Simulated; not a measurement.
The calculation used DFT PBE, scalar-relativistic, plane waves, PAW. Cutoff 420 eV, Γ-centred meshes of about 0.25 Å⁻¹ or finer for metals and 0.3 Å⁻¹ for insulators (2π included), Gaussian smearing. No spin polarisation.

Structures of GaOs₄, relaxed with PBE:

A.

```cif
data_structure
_symmetry_space_group_name_H-M 'Cmmm'
_symmetry_Int_Tables_number 65
_cell_length_a 7.4967
_cell_length_b 8.0815
_cell_length_c 2.7255
_cell_angle_alpha 90.000
_cell_angle_beta 90.000
_cell_angle_gamma 90.000
_cell_volume 165.13
loop_
_atom_site_label
_atom_site_type_symbol
_atom_site_symmetry_multiplicity
_atom_site_Wyckoff_symbol
_atom_site_fract_x
_atom_site_fract_y
_atom_site_fract_z
_atom_site_occupancy
Ga1 Ga 2 d 0.00000 0.00000 0.50000 1
Os1 Os 4 g 0.29506 0.00000 0.00000 1
Os2 Os 4 j 0.50000 0.19144 0.50000 1
```

B.

```cif
data_structure
_symmetry_space_group_name_H-M 'P6/mmm'
_symmetry_Int_Tables_number 191
_cell_length_a 4.3298
_cell_length_b 4.3298
_cell_length_c 5.3763
_cell_angle_alpha 90.000
_cell_angle_beta 90.000
_cell_angle_gamma 120.000
_cell_volume 87.29
loop_
_atom_site_label
_atom_site_type_symbol
_atom_site_symmetry_multiplicity
_atom_site_Wyckoff_symbol
_atom_site_fract_x
_atom_site_fract_y
_atom_site_fract_z
_atom_site_occupancy
Ga1 Ga 1 b 0.00000 0.00000 0.50000 1
Os1 Os 4 h 0.33333 0.66667 0.78207 1
```

C.

```cif
data_structure
_symmetry_space_group_name_H-M 'I4/mmm'
_symmetry_Int_Tables_number 139
_cell_length_a 6.6249
_cell_length_b 6.6249
_cell_length_c 4.2915
_cell_angle_alpha 90.000
_cell_angle_beta 90.000
_cell_angle_gamma 90.000
_cell_volume 188.35
loop_
_atom_site_label
_atom_site_type_symbol
_atom_site_symmetry_multiplicity
_atom_site_Wyckoff_symbol
_atom_site_fract_x
_atom_site_fract_y
_atom_site_fract_z
_atom_site_occupancy
Ga1 Ga 2 a 0.00000 0.00000 0.00000 1
Os1 Os 8 h 0.81396 0.81396 0.50000 1
```

With PBE the energies per atom relative to A are: B +20 meV, C +62 meV.

Problem. What do the differences become with r2SCAN (500 eV) at these PBE geometries?

Solution. The order stays A < B < C.

```json
{"cell": "A", "group": "Cmmm", "coarse PBE screen (meV/atom, to 10)": "0", "PBE, fine mesh (meV/atom)": "0", "r2SCAN at the PBE cell (meV/atom)": "0", "r2SCAN pressure (GPa)": "-5.3", "gap PBE (eV)": "0.00", "gap r2SCAN (eV)": "0.00"}
{"cell": "B", "group": "P6/mmm", "coarse PBE screen (meV/atom, to 10)": "10", "PBE, fine mesh (meV/atom)": "20", "r2SCAN at the PBE cell (meV/atom)": "31", "r2SCAN pressure (GPa)": "-5.3", "gap PBE (eV)": "0.00", "gap r2SCAN (eV)": "0.00"}
{"cell": "C", "group": "I4/mmm", "coarse PBE screen (meV/atom, to 10)": "60", "PBE, fine mesh (meV/atom)": "62", "r2SCAN at the PBE cell (meV/atom)": "54", "r2SCAN pressure (GPa)": "-4.8", "gap PBE (eV)": "0.00", "gap r2SCAN (eV)": "0.00"}
```

Energies count from A, gaps are read on the mesh, and pressure is positive in compression.

Even the lowest cell shown lies +0.71 eV/atom against the elements' standard structures at this level. The k mesh leaves some 4 meV/atom of noise in the energy of each metallic cell. Spin–orbit coupling, which can matter for Os, is left out. Trial moments fell under 0.15 μB along the way in Cmmm, P6/mmm and I4/mmm; another start might hold them. With atoms moved at random, A (by 0.56 eV/atom) fell into a lower structure. B and C had no clear such test and can be saddle points.

Wall times, where recorded: PBE single point (3 runs, 5 atoms), 16 to 24 s each on one thread; r2SCAN single point (3 runs, 5 atoms), 26 to 42 s each on one thread; PBE cell relaxation (3 runs, 5 atoms), 60 s to 3.9 min each on one thread; PBE phonon run, 7.2 min on 3 threads. They ran on Intel Xeon at 2.7 GHz. Launch command of the longest: `dft run input.yaml --threads 3 --pin off --max-ram 7680MiB --backend cpu --events-out ev --progress --plain --runs-dir out`. Each time covers all that its run computed. The hosts were shared with other jobs. The program was a development build.
